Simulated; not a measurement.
# ThSi2 (I4_1/amd): equation of state

An exercise on one series of results from a longer session: the logs are not shown, and one member is left open.

Method: DFT PBE, scalar-relativistic, plane waves, PAW.

1 further run of the same task is left out (it didn't finish).

## The structure to begin with

Symmetry: I4_1/amd, No. 141, tetragonal system. Conventional cell: a = 4.132 Å, b = 4.132 Å, c = 14.454 Å, α = 90.00°, β = 90.00°, γ = 90.00°. Th (site symmetry -4m2) is surrounded by 12 Si at 3.16 to 3.17 Å. Si (site symmetry 2mm) is surrounded by 3 Si at 2.39 to 2.41 Å and 6 Th at 3.16 to 3.17 Å.

As a file:

```
CELL_PARAMETERS angstrom
-2.06624 2.06624 7.22717
2.06624 -2.06624 7.22717
2.06624 2.06624 -7.22717
ATOMIC_POSITIONS crystal
Th 0.00000 0.00000 0.00000
Th 0.75000 0.25000 0.50000
Si 0.41676 0.41676 0.00000
Si 0.16676 0.66676 0.50000
Si 0.33324 0.83324 0.50000
Si 0.58324 0.58324 0.00000
```

An earlier run at PBE left this cell at 20.570 Å³/atom and 0.00 GPa (10×10×10 mesh).

Volume factors to run: 0.980, 1.020, 0.960, 1.040, 1.070, 1.100, 0.945.

Set-up of the first run:

File input.yaml:

```yaml
crystal:
  lattice:
    - [-2.0523749601, 2.0523749601, 7.1786675932]
    - [2.0523749601, -2.0523749601, 7.1786675932]
    - [2.0523749601, 2.0523749601, -7.1786675932]
  atoms:
    - { symbol: Th, position: [0.0, 0.0, 0.0] }
    - { symbol: Th, position: [0.75, 0.25, 0.5] }
    - { symbol: Si, position: [0.4167564731, 0.4167564731, 0.0] }
    - { symbol: Si, position: [0.1667564731, 0.6667564731, 0.5] }
    - { symbol: Si, position: [0.3332435269, 0.8332435269, 0.5] }
    - { symbol: Si, position: [0.5832435269, 0.5832435269, 0.0] }
basis:
  ecutwfc: 420
  ecutrho_ratio: 4
kpoints:
  mp_grid: { grid: [10, 10, 10] }
hamiltonian:
  xc: pbe
scf:
  occupations: { method: gaussian, width: 0.05 }
output:
  forces: true
  stress: true
  eigenvalues: true
relax:
  f_tol: 0.01
  max_steps: 40
  cell: { stress_tol: 0.1, fix: [volume] }
```

Command:

```
dft run input.yaml --threads 4 --pin off --max-ram 8192MiB --backend cpu --events-out ev --progress --plain --runs-dir out
```

Among the steps run: Scaling the volume by 0.980; Scaling the volume by 1.020; Scaling the volume by 0.960; Scaling the volume by 1.040; At 1.070 of the relaxed volume; Volume × 1.100; Volume × 0.945.

One of the session's tables, all rows but one given; the rest of the session is left out.

It belongs to the step «The fit». 

| volume (Å³/atom) | energy (meV/atom) | pressure (GPa) |
| --- | --- | --- |
| 19.439 | 22.85 | 6.80 |
| 19.747 | 11.78 | 4.74 |
| 20.159 | 2.86 | 2.25 |
| 20.570 | 0.00 | 0.00 |
| 20.982 | ? | ? |
| 21.393 | 10.16 | -3.84 |
| 22.010 | 29.58 | -6.20 |
| 22.627 | 57.35 | -8.21 |

Estimate the missing values for volume (Å³/atom) = 20.982.

Worked estimate for «energy (meV/atom)». A straight line through the neighbours (20.570, 0.00) and (21.393, 10.16) gives 0.00 + (10.16 − 0.00) × (20.982 − 20.570) / (21.393 − 20.570) = 5.09; a parabola fitted to 4 rows on both sides gives 2.73.

**Answer.** energy (meV/atom): 2.60; pressure (GPa): -2.02. In «energy (meV/atom)» the line misses by +2.49 and the parabola by +0.13.

Wall time of the runs with 6 atoms in the input, where recorded: PBE fixed-volume relaxation (7 runs), 12 to 26 s each; PBE single point, 47 s. They ran on 4 threads of Arm Neoverse V1. This isn't a like-for-like benchmark. The hosts were shared, and the program was a development build.
